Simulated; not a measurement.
BaO$_{3}$: input and output

Input file of the program:

```yaml
crystal:
  lattice:
    - [4.07811, -0.028054, 0.025013]
    - [-0.028054, 3.964526, 0.037326]
    - [0.025013, 0.037326, 4.177807]
  atoms:
    - { symbol: O, position: [0.538684, 0.48895, 0.042444] }
    - { symbol: O, position: [0.99759, 0.496297, 0.540588] }
    - { symbol: O, position: [0.459209, 0.98355, 0.524165] }
    - { symbol: Ba, position: [0.030655, 0.036177, 0.035238] }
kpoints:
  mp_grid: { grid: [5, 5, 4], shift: [0.0, 0.0, 0.5] }
magnetization:
  spin_polarized: false
scf:
  occupations: { method: gaussian, width: 0.2787 }
  lower_state_search: "off"
  max_iter: 200
hamiltonian:
  pseudopotentials: { kind: paw }
  xc: pbesol
basis:
  ecutwfc: 420
  fft_grid_basis: typed
output:
  forces: true
  stress: true
  eigenvalues: true
  bader: true
  populations: true
  elf: true
  write_potential: true
  volumetric_format: npy
  dos:
    e_range: [-12, 8]
    de: 0.05
    projected: { site_lists: { Ba: [Ba], O: [O] } }
checkpoint:
  read: saved_state
```

The run starts from an earlier solution of this cell. 

Parts of the output:

```
Pseudopotentials: kind: paw
Pseudopotential: O, paw, valence charge 6, recommended cutoff 420 eV (normal), O.paw
Pseudopotential: Ba, paw, valence charge 10, recommended cutoff 420 eV (normal), Ba.paw
Functional definition: PBEsol
  exchange = pbesol_x
  correlation = pbesol_c
Crystal: 4 atoms, lattice volume = 67.534 Å³
Basis set: ecut = 420 eV, 1323 PW (Γ), exchange–correlation on 60×54×60 points (8 copies of the dense FFT grid, shifted against one another)
Bands: 18, of which v1, the nominal top of the filled ones, is band 14 counted from 1 (13 counted from 0)
Symmetry: 1 space group operations
Space group: P1 (ITA 1), of the structure as read, at distance tolerance 4.1e-5 Å
k-points: 50 of 100 (time reversal used)
Initial density: read from a saved state, or passed on in memory by an earlier SCF of this step, an earlier step, the calling program or the single point that the run made first
Functional: x = pbesol(κ = 0.804, μ = 0.1235), c = pbesol(β = 0.046)
SCF iter   1: F=—  Δρ=7.89e-4  dr2=5.21e-5
SCF iter   2: F=—  Δρ=3.84e-4  dr2=1.44e-5
SCF iter   3: F=—  Δρ=5.13e-5  dr2=1.12e-6
SCF iter   4: F=—  Δρ=1.81e-5  dr2=1.35e-7
SCF iter   5: F=-7537.9745 eV  Δρ=5.74e-6  dr2=1.26e-8
SCF iter   6: F=-7537.9745 eV  Δρ=1.14e-6  dr2=1.18e-9
Free energy (F): -7537.9745 eV
Harris-Foulkes:  -7537.9745 eV  (|F-HF|=1.74e-10)
Internal energy: -7537.6958 eV  (E = F + TS)
E sigma→0 (E₀):  -7537.8352 eV
Entropy (-TS):   -0.2787 eV (-69.683 meV/atom)
Fermi energy:    4.0671 eV
--- Stress (GPa, compression-positive) ---
       -8.8607      -0.6560       0.4993
       -0.6560      -8.5498       0.0262
        0.4993       0.0262      -8.7897
  P = ⅓ Tr σ = -8.7334 GPa (-87.334 kbar)
--- Löwdin populations: 4 sites ---
  site symbol       q [e]
     0      O      6.5442
     1      O      6.5005
     2      O      6.4804
     3     Ba      8.2487
  spilling = 0.0081 (of n_electrons = 28.0000)
--- Bader charges: 4 sites ---
  site symbol  charge [e]  shift [e]
     0      O     -0.5639     0.0000
     1      O     -0.5217     0.0000
     2      O     -0.5003     0.0000
     3     Ba      1.5859     0.0000
```

Absolute energies hang on the potentials; compare differences alone.

Origin: a cell with a point defect, so it need not be a known compound. Caveats: many states at the Fermi level without spin polarisation, so a magnetic state may lie lower; the k mesh is coarse if the cell is a metal; wide smearing.

Time and hardware: the run behind this (4 atoms in its input) took 21 s of wall time on 2 threads (processor not recorded). The program was a development build.
